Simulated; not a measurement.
# ThH2 (I4/mmm): zero-pressure volume and bulk modulus with r²SCAN + rVV10

An exercise on one series of results from a longer session: the logs are not shown, and one member is left open.

Computed with an electronic-structure code (DFT r²SCAN + rVV10, scalar-relativistic, plane waves, PAW, unless a step's input says otherwise).

21 further runs of the same task are left out: 21 set aside as unsound or not needed.

### Starting point

The structure is tetragonal, space group I4/mmm (No. 139). The conventional cell has a = 4.100 Å, b = 4.100 Å, c = 5.030 Å, α = 90.00°, β = 90.00°, γ = 90.00°. Th (site symmetry 4/mmm) is surrounded by 8 H at 2.40 Å. Around H (site symmetry -4m2) lie 4 Th at 2.40 Å.

Coordinates:

```cif
data_structure
_symmetry_space_group_name_H-M 'I4/mmm'
_symmetry_Int_Tables_number 139
_cell_length_a 4.1000
_cell_length_b 4.1000
_cell_length_c 5.0300
_cell_angle_alpha 90.000
_cell_angle_beta 90.000
_cell_angle_gamma 90.000
_cell_volume 84.55
loop_
_atom_site_label
_atom_site_type_symbol
_atom_site_symmetry_multiplicity
_atom_site_Wyckoff_symbol
_atom_site_fract_x
_atom_site_fract_y
_atom_site_fract_z
_atom_site_occupancy
Th1 Th 2 a 0.00000 0.00000 0.00000 1
H1 H 4 d 0.00000 0.50000 0.25000 1
```

An earlier run on this cell at PBE gave -3.32 GPa at 14.092 Å³/atom (8×8×8 mesh), no gap. The cell is stretched at this level.

The first run:

input.yaml reads:

```yaml
crystal:
  lattice:
    - [-2.0500008082, 2.0500008082, 2.5150009914]
    - [2.0500008082, -2.0500008082, 2.5150009914]
    - [2.0500008082, 2.0500008082, -2.5150009914]
  atoms:
    - { symbol: Th, position: [0.0, 0.0, 0.0] }
    - { symbol: H, position: [0.75, 0.25, 0.5] }
    - { symbol: H, position: [0.25, 0.75, 0.5] }
basis:
  ecutwfc: 500
  ecutrho_ratio: 4
kpoints:
  mp_grid: { grid: [8, 8, 8] }
hamiltonian:
  xc: r2scan
  dispersion: rvv10
scf:
  occupations: { method: gaussian, width: 0.05 }
output:
  forces: true
  stress: true
  eigenvalues: true
relax:
  f_tol: 0.02
  max_steps: 40
  cell: { stress_tol: 0.2, fix: [volume] }
```

Launch:

```console
$ dft run input.yaml --threads 4 --pin off --max-ram 6144MiB --backend cpu --events-out ev --progress --plain --runs-dir out
```

Steps of the session up to this table: At the given cell; Stepping to 13.735 Å³/atom; Stepping to 13.507 Å³/atom; Volume × 1.02 of the new zero; Volume × 1.04 of the new zero; Volume × 1.06 of the new zero; Volume × 1.08 of the new zero.

One of the session's tables, all rows but one given; the rest of the session is left out.

It belongs to the step «Energy and pressure against volume». 

```
volume (Å³/atom)  energy (meV/atom)  pressure (GPa)
          13.507               0.00           -0.04
          13.777               1.65           -1.89
          14.047               6.24           -3.56
          14.317                  ?               ?
          14.587              23.30           -6.50
```

**Question.** Estimate the row for volume (Å³/atom) = 14.317.

Worked estimate for «energy (meV/atom)». A straight line through the neighbours (14.047, 6.24) and (14.587, 23.30) gives 6.24 + (23.30 − 6.24) × (14.317 − 14.047) / (14.587 − 14.047) = 14.77; a parabola fitted to 3 rows on both sides gives 13.46.

**Answer.** energy (meV/atom): 13.53; pressure (GPa): -5.09. In «energy (meV/atom)» the line misses by +1.24 and the parabola by -0.07.

Timing: 8 of the runs behind this (inputs of 3 atoms) took 1.3 to 7 s of wall time each (median 5.2 s), on 4 threads of Arm Neoverse V1. Among them: PBE fixed-volume relaxation, 1.3 s. The hosts were shared, and the program was a development build.
